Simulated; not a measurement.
All numbers below come from DFT PBE, scalar-relativistic, plane waves, PAW. All cells share a 420 eV cutoff and Γ-centred k meshes spaced about 0.3 Å⁻¹ or finer (0.25 for metals, 2π included). These runs have no spin polarisation.

This relaxed Ti₂GeS cell comes from a structure search over trial cells.

```cif
data_structure
_symmetry_space_group_name_H-M 'P6_3/mmc'
_symmetry_Int_Tables_number 194
_cell_length_a 3.5069
_cell_length_b 3.5069
_cell_length_c 12.1377
_cell_angle_alpha 90.000
_cell_angle_beta 90.000
_cell_angle_gamma 120.000
_cell_volume 129.27
loop_
_atom_site_label
_atom_site_type_symbol
_atom_site_symmetry_multiplicity
_atom_site_Wyckoff_symbol
_atom_site_fract_x
_atom_site_fract_y
_atom_site_fract_z
_atom_site_occupancy
Ti1 Ti 4 f 0.33333 0.66667 0.10822 1
Ge1 Ge 2 d 0.33333 0.66667 0.75000 1
S1 S 2 a 0.00000 0.00000 0.50000 1
```

Q: Is it a true minimum?

A: As far as tested, yes. The phonons on a 2×2×1 q mesh of the computed 8-atom cell show no imaginary mode. (Phonon run: 12×12×4 k mesh, Gaussian smearing of 0.10 eV.) After random moves of the atoms it relaxes back. The optical modes at Γ run from 115 to 378 cm⁻¹, and the highest mode on the mesh lies at 400 cm⁻¹. Around Ti lie 3 S at 2.41 Å and 3 Ge at 2.66 Å; Ge has 6 Ti at 2.66 Å; S is surrounded by 6 Ti at 2.41 Å.

Phonons of metals hang on the k mesh and the smearing.

Wall time of the runs, where recorded: PBE cell relaxation (8 atoms), 54 s on one thread; PBE phonon run, 4.9 min on 3 threads. They ran on Intel Xeon 6975P-C (Granite Rapids). The times give a sense of scale, and aren't a controlled comparison. The hosts were shared, so the times are rough. The program was a development build.
